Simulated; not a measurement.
## Energy, volume and coordination in ZnSn2N2

Computed with an electronic-structure code, DFT PBE, scalar-relativistic, plane waves, PAW. All cells share a 420 eV cutoff and Γ-centred k meshes spaced about 0.3 Å⁻¹ or finer (0.25 for metals, 2π included). No spin polarisation.

All energies are static (0 K, no zero-point motion). Rows are sorted by volume; energies count from the lowest form computed. Coordination counts N atoms around Sn and Zn (those within 1.25 times the shortest such distance or 1.15 times the sum of covalent radii, 1.27 where that leaves under three; the shortest distance is added where it exceeds 1.18 times the sum of covalent radii).

```csv
row,form,source,atoms,coordination,V (Å³/atom),gap on mesh (eV),ΔE (meV/atom)
1,P-3m1,invented,5,"Zn 6 from 2.3 Å, Sn 3",16.7,0.22,60
2,Ibam,invented,10,"Zn 4, Sn 2",17.5,0,26
3,R-3m,invented,5,"Zn 6 from 2.3 Å, Sn 3",17.7,0.51,65
4,Cmmm,invented,5,"Zn 2 from 2.6 Å, Sn 4 from 3.7 Å",24.5,0,0
5,P4_2/mmc,invented,10,"Zn 2, Sn 2",25.3,0,?
```

The cell of row 5:

```cif
data_structure
_symmetry_space_group_name_H-M 'P4_2/mmc'
_symmetry_Int_Tables_number 131
_cell_length_a 6.7531
_cell_length_b 6.7531
_cell_length_c 5.5574
_cell_angle_alpha 90.000
_cell_angle_beta 90.000
_cell_angle_gamma 90.000
_cell_volume 253.44
loop_
_atom_site_label
_atom_site_type_symbol
_atom_site_symmetry_multiplicity
_atom_site_Wyckoff_symbol
_atom_site_fract_x
_atom_site_fract_y
_atom_site_fract_z
_atom_site_occupancy
Zn1 Zn 2 c 0.00000 0.50000 0.00000 1
Sn1 Sn 4 j 0.76146 0.00000 0.00000 1
N1 N 4 l 0.77649 0.00000 0.50000 1
```

**Question.** How far above the lowest form does the open row lie?

**Answer.** 123 meV/atom, which puts it above row 3, the highest in the table. Counting N atoms around Sn and Zn, row 5 has Zn 2, Sn 2 and the lowest form (row 4) has Zn 2 from 2.6 Å, Sn 4 from 3.7 Å. The lowest form (row 4) holds N–N pairs as short as in free N₂ molecules (shortest 1.11 Å); in row 5 the shortest N–N distance is 3.02 Å.

An observed structure of this formula, if there is one, may be missing.

Weakly bound directions are ill-defined at this level, which has no dispersion term (P-3m1, R-3m), and this can change margins and order among such cells. Kohn–Sham gaps at this level usually fall short of measured ones. The zero gap of Ibam, P4_2/mmc may come from the functional, which often closes small gaps. Even the lowest of the cells shown lies +0.30 eV/atom against the elements. Cells relaxed within their symmetry can be saddle points. Some structure types and database cells were kept out of the candidates from the start, so a known form may be missing.

The lowest form is better read as molecular nitrogen held in a Zn–Sn metal than as a nitride. The short N–N pairs and long metal–nitrogen contacts point to nitrogen that has given its electrons back to the metals, which also accounts naturally for the zero gap. The strong triple bond of N₂ drives this, as it does the decomposition of many late-metal nitrides. The 123 meV/atom therefore measures row 5 against a partly decomposed arrangement, not against a competing nitride framework.

Row 5 keeps its nitrogen atoms apart, so it fits a formal Zn(II), Sn(II) nitride, but it leaves Zn with only two neighbours. Ibam has the same Sn count with four-coordinate Zn, and is both denser and much lower in energy. This suggests that row 5 pays largely for missing Zn–N bonding, although Sn geometry and packing may also contribute. The small margin between Ibam and the N₂-containing cell is less secure, because it depends on how well the functional balances molecular against nitride bonding.

Timing: 10 of the runs behind this (PBE cell relaxation; inputs of 5 to 10 atoms) took 12 s to 2.7 min of wall time each (median 26 s), on one thread of Intel Xeon 6975P-C (Granite Rapids). Launch command: `dft run input.yaml --threads 1 --pin off --max-ram 2560MiB --backend cpu --events-out ev --progress --plain --runs-dir out`. The hosts were shared, so the times are rough. The program was a development build.
